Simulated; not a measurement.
# Ga2Au: the cost of one run

Program: an electronic-structure code. Level of theory: DFT PBE, scalar-relativistic, plane waves, PAW. These are calculated values, not measurements.

### 1 The system as given

Symmetry: Fm-3m, No. 225, cubic system. Conventional cell: a = 6.063 Å, b = 6.063 Å, c = 6.063 Å, α = 90.00°, β = 90.00°, γ = 90.00°. Ga (site symmetry -43m) has 4 Au at 2.63 Å as nearest neighbours. Au (site symmetry m-3m) is surrounded by 8 Ga at 2.63 Å.

As a file:

```cif
data_structure
_symmetry_space_group_name_H-M 'Fm-3m'
_symmetry_Int_Tables_number 225
_cell_length_a 6.0630
_cell_length_b 6.0630
_cell_length_c 6.0630
_cell_angle_alpha 90.000
_cell_angle_beta 90.000
_cell_angle_gamma 90.000
_cell_volume 222.88
loop_
_atom_site_label
_atom_site_type_symbol
_atom_site_symmetry_multiplicity
_atom_site_Wyckoff_symbol
_atom_site_fract_x
_atom_site_fract_y
_atom_site_fract_z
_atom_site_occupancy
Ga1 Ga 8 c 0.25000 0.75000 0.75000 1
Au1 Au 4 a 0.00000 0.00000 0.00000 1
```

The structure comes from the Crystallography Open Database.

(A quick probe on a coarse mesh, which set the mesh and smearing, is not shown.)

### 3 Relaxing cell and atoms

The input, input.yaml:

```yaml
crystal:
  lattice:
    - [0.0, 3.0314995827, 3.0314995827]
    - [3.0314995827, 0.0, 3.0314995827]
    - [3.0314995827, 3.0314995827, 0.0]
  atoms:
    - { symbol: Ga, position: [0.25, 0.25, 0.25] }
    - { symbol: Ga, position: [0.75, 0.75, 0.75] }
    - { symbol: Au, position: [0.0, 0.0, 0.0] }
basis:
  ecutwfc: 420
kpoints:
  mp_grid: { grid: [12, 12, 12] }
hamiltonian:
  xc: pbe
scf:
  occupations: { method: gaussian, width: 0.1 }
output:
  forces: true
  stress: true
  eigenvalues: true
  write_density: true
  write_potential: true
  elf: true
  volumetric_format: npy
relax:
  adjacent_minimum: "off"
  f_tol: 0.005
  max_steps: 80
  cell: { stress_tol: 0.05 }
```

Command:

```console
> dft run input.yaml --threads 2 --pin off --max-ram 4096MiB --backend cpu --events-out ev --progress --plain --runs-dir out
```

Q: Estimate wall time and peak memory on 2 threads of Arm Neoverse V2, shared host.

About 14 s, with a peak of 0.41 GiB.
